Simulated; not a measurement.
A crystal relaxed with r2SCAN has space group P-43m (No. 215) and a = 5.616 Å.

```csv
atom,site,x,y,z
Be,1a,0.0000,0.0000,0.0000
S,4e,0.2216,0.2216,0.2216
Xx,3c,0.5000,0.5000,0.0000
```

r2SCAN gives an indirect gap of 2.17 eV, from M to Γ; the least direct gap is 2.20 eV at Γ. HSE06 gives a direct gap of 2.76 eV at Γ. The PBE gap is indirect, 1.73 eV (M to Γ), below the direct gap of 1.75 eV at Γ. Meshes: r2SCAN 4×4×4, HSE06 4×4×4, PBE 4×4×4. r2SCAN's ε∞ is 5.4 in all directions.

Q: Which element is Xx?
A. Cd
B. Hg
C. Zn
D. Mg

A: A. Xx is Cd: an ordered 8-atom cell of BeCd₃S₄ on the zincblende lattice (P-43m). Be is surrounded by 4 S at 2.16 Å; S is surrounded by 1 Be at 2.16 Å and 3 Cd at 2.54 Å; Cd is surrounded by 4 S at 2.54 Å.

Spin-unpolarised throughout. Whether this structure exists isn't addressed.

Spin-orbit coupling is left out.

The meshes of the hybrids are coarse, so their gaps aren't converged to the digits shown.

For a response run the program warns that the ground state's bands aren't all converged, so ε∞ carries an extra error.

Cost: 7 timed runs behind this (inputs of 8 atoms) needed 7.9 to 48 s of wall time each (median 22 s), on 2 threads of AMD EPYC 7R13 (Zen 3), plus one NVIDIA H100 GPU for 3 of the runs. The hosts were shared, so the times are rough. The program was a development build.
